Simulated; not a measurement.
**Relaxing Te2Pd3**

These are results of DFT PBE, scalar-relativistic, plane waves, PAW, not measurements. Cutoff 420 eV, Γ-centred k mesh, Gaussian smearing, no spin polarisation in the final step.

Te2Pd3 was placed on the sites of a reported Mg3P2 cell (Pn-3m, No. 224), with Te in place of P, Pd in place of Mg, at a guessed volume.

```
CELL_PARAMETERS angstrom
5.97158 0.00000 0.00000
0.00000 5.97158 0.00000
0.00000 0.00000 5.97158
ATOMIC_POSITIONS crystal
Te 0.25000 0.25000 0.25000
Te 0.25000 0.75000 0.75000
Te 0.75000 0.75000 0.25000
Te 0.75000 0.25000 0.75000
Pd 0.00000 0.50000 0.50000
Pd 0.00000 0.50000 0.00000
Pd 0.50000 0.00000 0.50000
Pd 0.00000 0.00000 0.50000
Pd 0.50000 0.00000 0.00000
Pd 0.50000 0.50000 0.00000
```

Cell and atoms relax at zero pressure; the relaxation can't lower the symmetry of the start. After a coarse first stage the cell is made exact in the group found at 0.06 Å.

Formation energies are uncorrected and refer to the elements' standard structures at the same level.

**Question.** Which crystal results?

**Answer.** It keeps Pn-3m (No. 224). Conventional cell: a = 6.197 Å. Te has 6 Pd at 2.68 Å; around Pd lie 4 Te at 2.68 Å and 4 Pd at 3.10 Å.

```xyz
10
Lattice="6.1970 0.0000 0.0000 0.0000 6.1970 0.0000 0.0000 0.0000 6.1970" Properties=species:S:1:pos:R:3 pbc="T T T"
Te    1.5492    1.5492    1.5492
Te    1.5492    4.6477    4.6477
Te    4.6477    4.6477    1.5492
Te    4.6477    1.5492    4.6477
Pd    0.0000    3.0985    3.0985
Pd    0.0000    3.0985    0.0000
Pd    3.0985    0.0000    3.0985
Pd    0.0000    0.0000    3.0985
Pd    3.0985    0.0000    0.0000
Pd    3.0985    3.0985    0.0000
```

**Question.** What are its volume, energy, density and gap?

**Answer.** The volume per atom is 23.80 Å³, the density is 8.02 g/cm³ and the energy over the elements is -0.17 eV/atom. The gap on the 6×6×6 mesh is 0 eV (a metal).

The final run used a 6×6×6 mesh on its 10-atom cell and 0.10 eV smearing. For metals, differences of a few meV/atom aren't resolved. Spin–orbit coupling is left out. Symmetry constrained the relaxation, so the result can be a saddle point. The steps took roughly 2.8 core-minutes in all.